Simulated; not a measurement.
Theory: DFT PBE, scalar-relativistic, plane waves, PAW. Settings: cutoff 420 eV, Γ-centred meshes spaced at most about 0.3 Å⁻¹, and about 0.25 Å⁻¹ or finer for metals (2π included), Gaussian smearing. No spin polarisation.

Each guess is relaxed in cell and atoms at zero pressure, on a coarse mesh first where it starts far from rest and then on a converged one. The steps can't lower the symmetry of the start, but it can rise. Energies are static (0 K, no zero-point motion).

Two unrelaxed guesses for GaSe₅:

A.

```
CELL_PARAMETERS angstrom
0.00000 4.27047 4.27047
4.27047 0.00000 4.27047
4.27047 4.27047 0.00000
ATOMIC_POSITIONS crystal
Ga 0.00000 0.00000 0.00000
Se 0.75000 0.75000 0.75000
Se 0.37500 0.37500 0.87500
Se 0.37500 0.87500 0.37500
Se 0.87500 0.37500 0.37500
Se 0.37500 0.37500 0.37500
```

B.

```
CELL_PARAMETERS angstrom
5.82050 0.00000 0.00000
-2.91025 5.04070 0.00000
0.00000 0.00000 6.63642
ATOMIC_POSITIONS crystal
Ga 0.00000 0.00000 0.00000
Se 0.33333 0.66667 0.50000
Se 0.66667 0.33333 0.50000
Se 0.00000 0.00000 0.50000
Se 0.00000 0.00000 0.77077
Se 0.00000 0.00000 0.22923
```

Question: Which guess leads to the lower structure, and by how much?

Answer: B ends lower, by 46 meV/atom. A: F-43m at 26.0 Å³/atom → F-43m at 22.6 Å³/atom; B: P6/mmm at 32.5 Å³/atom → P6/mmm at 41.2 Å³/atom. Counting Se atoms around Ga (those within 1.25 times the shortest such distance or 1.15 times the sum of covalent radii, 1.27 where that leaves under three; the shortest distance is added where it exceeds 1.18 times the sum of covalent radii), the end of A has Ga 16 from 3.4 Å and the end of B has Ga 2. End of A. Conventional cell: a = 8.160 Å. Around Ga lie 16 Se at 3.39–3.53 Å (long against the sum of covalent radii); Se on a site of symmetry -43m has 12 Se at 3.38 Å and 4 Ga at 3.53 Å (long against the sum of covalent radii); Se on a site of symmetry 3m has 6 Se at 2.81–2.96 Å, 3 Se at 3.38 Å and 3 Ga at 3.39 Å. End of B. Conventional cell: a = 4.806 Å, c = 12.354 Å. Ga is surrounded by 2 Se at 2.20 Å; Se on a site of symmetry -6m2 has 6 Se at 2.78 Å; around Se on a site of symmetry 6/mmm lie 6 Se at 2.78 Å; 1 more site not described.

Ends held by symmetry can be saddle points. Neither end is the lowest form computed: that has space group P-6m2 (No. 187) and lies 0.36 eV/atom below the better end. Even the lowest of the cells shown lies +0.50 eV/atom against the elements. No dispersion correction is applied, so the spacing and binding between layers, chains or molecules are poorly described (P6/mmm), and this can change margins and order among such cells. In P6/mmm, F-43m an odd number of electrons in the primitive cell allows no gap without spin; a larger cell or a magnetic state could open one. Some types were kept out of the candidates beforehand, so the set may lack a known form.
